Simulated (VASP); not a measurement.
# W: relaxation of the cell

W, Fm-3m (no. 225), 1 atom in the cell. MS2; PAW potentials W_sv_GW (PBE set).

What the run is for: choice of potentials; Relaxation passes: 2.

## Input

INCAR.step1:
```
SYSTEM = W
METAGGA = MS2
ISMEAR = 1
SIGMA = 0.1
LWAVE = .False.
LCHARG = .False.
NSW = 60
PREC = Accurate
LASPH = .True.
LREAL = .False.
ALGO = Normal
EDIFF = 1E-7
NELM = 120
GGA_COMPAT = .False.
IBRION = 2
ISIF = 3
EDIFFG = -0.005
NELMIN = 4
ENCUT = 550
LMIXTAU = .True.
```

INCAR.step3, as INCAR.step1 but for:
```
- NSW = 60
- IBRION = 2
- ISIF = 3
- EDIFFG = -0.005
- NELMIN = 4
+ ISIF = 2
```

KPOINTS:
```
k-points
0
Gamma
  14 14 14
```

POSCAR.step1:
```
W
1.0
    0.0000000000      2.0300000000      2.0300000000
    2.0300000000      0.0000000000      2.0300000000
    2.0300000000      2.0300000000      0.0000000000
W
1
Direct
    0.0000000000      0.0000000000      0.0000000000
```

Commands (each step's output is kept before the next begins):
```
cat potpaw_PBE.64/W_sv_GW/POTCAR > POTCAR
cp INCAR.step1 INCAR
cp POSCAR.step1 POSCAR
mpirun -np 1 vasp_std > vasp.out
cp CONTCAR POSCAR
mpirun -np 1 vasp_std > vasp.out
cp CONTCAR POSCAR
cp INCAR.step3 INCAR
mpirun -np 1 vasp_std > vasp.out
```

## Result

- Volume (A^3): 15.815
- Pressure left (GPa): 0.00
- Ionic steps: 10
- SCF steps in all: 166

Ionic steps (each pass sets up its plane waves anew for its first cell):

| Pass | Step | Energy (eV) | Volume (A^3/atom) | Pressure (GPa) | SCF steps |
|---|---|---|---|---|---|
| 1 | 1 | 2.35037 | 16.7309 | -15.73 | 22 |
| 1 | 2 | 2.95293 | 13.0596 | 87.06 | 16 |
| 1 | 3 | 2.30445 | 15.9095 | -1.58 | 18 |
| 1 | 4 | 2.30406 | 15.8439 | -0.28 | 12 |
| 1 | 5 | 2.30405 | 15.8264 | 0.07 | 12 |
| 1 | 6 | 2.30405 | 15.8393 | -0.19 | 11 |
| 1 | 7 | 2.30405 | 15.8295 | 0.01 | 11 |
| 2 | 8 | 2.31083 | 15.8295 | -0.28 | 20 |
| 2 | 9 | 2.31096 | 15.7670 | 0.99 | 12 |
| 2 | 10 | 2.31082 | 15.8155 | 0.00 | 12 |

The volume after each pass is 15.8295, 15.8155 A^3/atom.

VASP 6.6.1 took 373 s on 1 core (Intel Xeon 6975P-C (Granite Rapids)), a shared host.
